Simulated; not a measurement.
**Electric field gradients in MgBrF**

Theory: DFT PBE+D3(BJ), scalar-relativistic, plane waves, PAW. Settings: 420 eV plane-wave cutoff, Γ-centred 9×9×6 mesh, fixed occupations. No spin polarisation.

Equilibrium structure at this level:
```
CELL_PARAMETERS angstrom
3.49324 0.00000 0.00000
-1.74662 3.02524 0.00000
0.00000 0.00000 5.09303
ATOMIC_POSITIONS crystal
Mg 0.00000 0.00000 0.93367
Br 0.33333 0.66667 0.26811
F 0.66667 0.33333 0.79822
```

The cell was built by swapping an element in a database structure (itself possibly hypothetical) and relaxing; it need not be the stable form of this composition.

Give V_zz (10²¹ V/m²) and the asymmetry η at each distinct site.

Answers

```json
{"atom": "Mg (atom 1)", "V_zz": "1.03", "η": "0.00"}
{"atom": "Br (atom 2)", "V_zz": "12.20", "η": "0.00"}
{"atom": "F (atom 3)", "V_zz": "-6.66", "η": "0.00"}
```

Run time: the run behind this (3 atoms in its input, 2 SCF iterations) took 9.8 s on one thread (processor not recorded). The program was a development build.
